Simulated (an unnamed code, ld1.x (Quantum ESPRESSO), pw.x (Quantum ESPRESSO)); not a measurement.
## From atom to crystal: TM potential for Rb (Z = 37)

| Item | Value |
| --- | --- |
| Element | rubidium |
| Generator | ld1.x (Quantum ESPRESSO) 7.5 |
| Type | norm-conserving Troullier–Martins (Kleinman–Bylander form) |
| Functional | PBE |
| Relativity | scalar-relativistic |
| Frozen core | [Kr] |
| Valence charge | 1 |
| Reference configuration | 5s1 5p0 |
| Partial waves | 5s (bound): rc 3.75 bohr; 5p (bound, empty): rc 4.20 bohr; 4d channel at 0.05 Ry: rc 3.95 bohr; 4f channel at 0.05 Ry: rc 4.20 bohr |
| Local potential | the f channel |
| Core correction | none |

Atomic tests: cutoffs needed: 6 Ry and 6 Ry (the cutoffs (Ry, on a coarse ladder) from which the occupation-weighted sum of valence levels, in a spherical-Bessel basis at the reference potential, stays within 10 and 1 mRy of its value at 400 Ry); ghost test: no extra level below or beside the all-electron valence levels (s, p, d, f tested) (spherical-Bessel basis up to 400 Ry, 20 bohr box); configuration tests: 1 of 2 tests not solved or not reliable.

Crystal test: fcc Rb in pw.x 7.5, no spin, 8³ k-points, Fermi–Dirac smearing 0.01 Ry, cutoffs 35/140 Ry. The reference is all-electron LAPW (unnamed code) with the same functional, mesh and smearing; V0 and B0 come from Birch–Murnaghan fits to the pressures at five volumes. Errors are pseudo minus all-electron; Δ is the rms difference of the E(V) curves that follow from these fits, minima aligned, over ±6 % about the mean V0. Mesh and smearing are coarse, so the numbers serve the comparison and aren't converged zero-temperature values; the lattice is a test structure that the element need not adopt.

All-electron: a0 = 7.166 Å (V0 = 91.99 Å³/atom), B0 = 2.7 GPa.

Problem. How far does the potential miss the all-electron equation of state?

Solution. mean pressure error (GPa): +0.10; a0 (Å): 7.261; a0 error (%): +1.33; B0 error (%): -15.1; Δ (meV/atom): 2.0. This is a poor potential for the solid. Atomic configuration tests: 1 of 2 tests not solved or not reliable. The logarithmic derivative shows an extra or strongly shifted pseudo pole above the reference energy (s near 0.19 Ry, p near 1.60 Ry).

```
V (Å³/atom)  P all-electron (GPa)  P pseudo (GPa)
     87.503                  0.15            0.24
     89.805                  0.07            0.16
     92.108                 -0.00            0.09
     94.411                 -0.07            0.03
     96.713                 -0.12           -0.02
```

Problem. At the middle volume, how do free energy and pressure move when the wave cutoff is lowered (ecutrho kept at four times it)?

Solution.

| cutoff (Ry) | shift of F (meV/atom) | shift of P (GPa) |
| --- | --- | --- |
| 16 | +0.0 | +0.00 |
| 21 | +0.0 | +0.00 |
| 28 | +0.0 | +0.00 |

The run at the middle volume (29 k-points, 6 iterations) took about 3.3 s on one core of a shared host (AMD EPYC 9R45 96-Core Processor, 96 threads, 376 GiB, load 21).
